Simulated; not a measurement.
# BaSi3Pt: single run

The input file (plane waves):

```yaml
crystal:
  lattice:
    - [0.0, 4.435412, 0.0]
    - [4.435412, 0.0, 0.0]
    - [2.217706, 2.217706, -4.973316]
  atoms:
    - { symbol: Ba, position: [0.0, 0.0, 0.0] }
    - { symbol: Pt, position: [0.6479, 0.6479, 0.7042] }
    - { symbol: Si, position: [0.4004, 0.4004, 0.1992] }
    - { symbol: Si, position: [0.7537, 0.2537, 0.4926] }
    - { symbol: Si, position: [0.2537, 0.7537, 0.4926] }
  symmetry: { tolerance: 0.0003 }
kpoints:
  mp_grid: { grid: [5, 5, 5], shift: [0, 0, 0] }
magnetization:
  spin_polarized: false
scf:
  occupations: { method: gaussian, width: 0.0606 }
  convergence: { dr2_threshold: 1.0e-09 }
hamiltonian:
  pseudopotentials: { kind: paw }
  xc: pbe
basis:
  ecutwfc: 420
output:
  forces: true
  stress: true
  eigenvalues: true
  write_density: true
  write_potential: true
  elf: true
  volumetric_format: npy
```

Launch command:

```bash
dft run input.yaml --threads 1 --pin off --max-ram 2560MiB --backend cpu --events-out ev --progress --plain --runs-dir out
```

Origin of the cell: a known structure type with other elements, at an estimated volume, so it need not be a known compound.

Output (shortened):

```
SCF iter   1: F=—  HF=-20383.062522 eV  Δρ=2.84e-3  dr2=6.03e-3
SCF iter   2: F=—  HF=-20383.061980 eV  Δρ=1.31e-3  dr2=8.97e-4  defer=7
SCF iter   3: F=—  HF=-20383.062218 eV  Δρ=4.49e-4  dr2=1.39e-4  defer=7
SCF iter   4: F=—  HF=-20383.062247 eV  Δρ=1.10e-4  dr2=1.21e-5  defer=7
SCF iter   5: F=—  HF=-20383.062250 eV  Δρ=3.48e-5  dr2=1.03e-6  defer=7
SCF iter   6: F=—  HF=-20383.062241 eV  Δρ=1.10e-5  dr2=1.08e-7  defer=7
SCF iter   7: F=—  HF=-20383.062241 eV  Δρ=3.30e-6  dr2=9.74e-9  defer=7
SCF iter   8: F=-20383.062241 eV  HF=-20383.062241 eV  Δρ=8.04e-7  dr2=4.28e-10
SCF 1 converged in 8 iterations: F = -20383.062241 eV  dr2 = 4.28e-10
SCF converged after 8 iterations
Free energy (F): -20383.062241 eV
Harris-Foulkes:  -20383.062241 eV  (|F-HF|=6.55e-11)
Internal energy: -20383.057807 eV  (E = F + TS)
E sigma→0 (E₀):  -20383.060024 eV
Entropy (-TS):   -0.004434 eV (-0.887 meV/atom)
Fermi energy:    11.829404 eV
--- Per-component energies (eV) ---
  E_band       = -276.806614
  E_kinetic    = 931.462494
  E_local      = -3061.582749  (includes V_loc(G=0)·N_el)
  E_nonlocal   = 330.615656
  E_hartree    = 1218.999499
  E_xc         = -599.707711
  E_vxc        = -584.548633  (∫ρ·V_xc dr)
  E_paw        = -16216.768389  (= ΣΔE_a)
  E_vpaw       = -330.753498  (= ΣTr[D̂ρ^β])
  E_aug_tail   = 0.000230  (compensation charges beyond the density's cutoff)
  E_ewald      = -2986.076837
  E_smearing   = -0.004434  (= −TS)
  Σ components = -20383.062241   (vs F -20383.062241, Δ=0.00e0)
--- Forces (eV/Å), atoms counted from 1 ---
  atom   1  Ba    -0.000000     0.000000    -0.066049
  atom   2  Pt    -0.000000     0.000000     0.125333
  atom   3  Si    -0.000000     0.000000    -0.644618
  atom   4  Si     0.000000     0.000000     0.292662
  atom   5  Si    -0.000000     0.000000     0.292662
  max |Σ_I F_I| component: 9.87e-6 eV/Å
--- Stress (GPa, compression-positive) ---
        1.682393       0.000000       0.000000
        0.000000       1.682393       0.000000
        0.000000       0.000000       2.402279
  P = ⅓ Tr σ = 1.9224 GPa (19.224 kbar)
```

Caveats: no moments, though an odd count or open d shells may carry them; no spin-orbit coupling, though heavy elements are present; the SCF threshold is looser than advised for a stress; the k mesh is coarse if the cell is a metal.

Time: 6.8 s on 1 thread of Arm Neoverse V1, with other jobs on the host, peak memory 0.34 GiB, from the program's own first density.
